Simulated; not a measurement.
Method: DFT PBE, scalar-relativistic, plane waves, PAW. Settings: cutoff 420 eV, Γ-centred meshes spaced at most about 0.3 Å⁻¹, and about 0.25 Å⁻¹ or finer for metals (2π included), Gaussian smearing. No spin polarisation.

Each guess is relaxed in cell and atoms at zero pressure, on a coarse mesh first where it starts far from rest and then on a converged one. The steps can't lower the symmetry of the start, but it can rise. Energies are static (0 K, no zero-point motion).

Two unrelaxed guesses for BaSb₃F:

Guess 1.

Space group Pm-3m (No. 221). a = 5.125 Å, b = 5.125 Å, c = 5.125 Å, α = 90.00°, β = 90.00°, γ = 90.00°
| atom | site | symmetry | x | y | z |
| --- | --- | --- | --- | --- | --- |
| Ba | 1b | m-3m | 0.5000 | 0.5000 | 0.5000 |
| Sb | 3c | 4/mm.m | 0.0000 | 0.5000 | 0.5000 |
| F | 1a | m-3m | 0.0000 | 0.0000 | 0.0000 |

Guess 2.

Space group Pm-3m (No. 221). a = 5.491 Å, b = 5.491 Å, c = 5.491 Å, α = 90.00°, β = 90.00°, γ = 90.00°
| atom | site | symmetry | x | y | z |
| --- | --- | --- | --- | --- | --- |
| Ba | 1a | m-3m | 0.0000 | 0.0000 | 0.0000 |
| Sb | 3c | 4/mm.m | 0.0000 | 0.5000 | 0.5000 |
| F | 1b | m-3m | 0.5000 | 0.5000 | 0.5000 |

Question: Do they relax into the same structure? If not, which is lower?

Answer: No. Guess 2 ends lower, by 1.48 eV/atom. Guess 1: Pm-3m at 26.9 Å³/atom → Pm-3m at 51.6 Å³/atom; Guess 2: Pm-3m at 33.1 Å³/atom → Pm-3m (antiperovskite type) at 27.4 Å³/atom. The shortest distance is 3.18 Å (Ba–Sb) in the end of guess 1 and 2.58 Å (Sb–F) in the end of guess 2. End of guess 1. Conventional cell: a = 6.364 Å. Around Ba lie 6 Sb at 3.18 Å; Sb is surrounded by 2 Ba at 3.18 Å, 4 F at 4.50 Å and 8 Sb at 4.50 Å; F is surrounded by 12 Sb at 4.50 Å (long against the sum of covalent radii). End of guess 2. Conventional cell: a = 5.158 Å. Ba is surrounded by 12 Sb at 3.65 Å; Sb is surrounded by 2 F at 2.58 Å, 4 Ba at 3.65 Å and 8 Sb at 3.65 Å; F has 6 Sb at 2.58 Å.

Ends held by symmetry can be saddle points. Neither end is the lowest form computed: that has space group I4mm (No. 107) and lies 235 meV/atom below the better end. These runs have no spin–orbit coupling, which can matter for Sb. Some candidate types were left out of the draw beforehand, so a known form may be missing.
